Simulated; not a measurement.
Consider a crystal of PrSi2Pt in space group P-6m2 (No. 187), with Pr on 1e; Si on 1a and 1b; Pt on 1d.

All numbers below come from DFT PBE, scalar-relativistic, plane waves, PAW, and for the lanthanide a 4f-in-core norm-conserving potential. Cutoff 660 eV, Γ-centred mesh, Gaussian smearing, no spin polarisation.

The zero of energy is the elements' standard structures at the same level; no fitted shifts are applied.

Q: Which cell and coordinates does it relax to?

A:

Space group P-6m2 (No. 187). a = 4.619 Å, b = 4.619 Å, c = 4.678 Å, α = 90.00°, β = 90.00°, γ = 120.00°
| atom | site | symmetry | x | y | z |
| --- | --- | --- | --- | --- | --- |
| Pr | 1e | -6m2 | 0.6667 | 0.3333 | 0.0000 |
| Si | 1a | -6m2 | 0.0000 | 0.0000 | 0.0000 |
| Si | 1b | -6m2 | 0.0000 | 0.0000 | 0.5000 |
| Pt | 1d | -6m2 | 0.3333 | 0.6667 | 0.5000 |

Pr is surrounded by 3 Si at 2.67 Å, 6 Si at 3.55 Å and 6 Pt at 3.55 Å; around Si on its first site lie 2 Si at 2.34 Å and 3 Pr at 2.67 Å; Si on its second site has 2 Si at 2.34 Å and 3 Pt at 2.67 Å; around Pt lie 3 Si at 2.67 Å, 6 Si at 3.55 Å and 6 Pr at 3.55 Å. Another local minimum with the same sites may exist.

Q: And its energy and gap?

A: The formation energy is −0.06 eV/atom. The gap on the 12×12×10 mesh of the 4-atom cell is 0 eV (a metal).

The last run used Gaussian smearing of 0.10 eV. Spin–orbit coupling, which can matter for Pt, is left out. Symmetry constrained the relaxation, so the result can be a saddle point. Another cell of PrSi2Pt relaxed alike, in P6/mmm, lies 108 meV/atom lower, so this cell isn't the stable form at this level.

The lanthanide is trivalent by construction, without f bands, f moments or other valences. The reference runs of the other elements, and any phases without the lanthanide, used 420 eV, which shifts energies against them by under 10 meV/atom. The lanthanide's reference is the lowest of its hcp, dhcp and fcc cells.

Wall-clock times with 4 atoms in the input, where recorded: PBE single point, 14 s; PBE cell relaxation (3 runs), 80 s to 6.2 min each. They ran on one thread of Arm Neoverse N1. Launch command: `dft run input.yaml --threads 1 --pin off --max-ram 2560MiB --backend cpu --events-out ev --progress --plain --runs-dir out`. Each time covers all that its run computed. The hosts were shared, and the program was a development build.
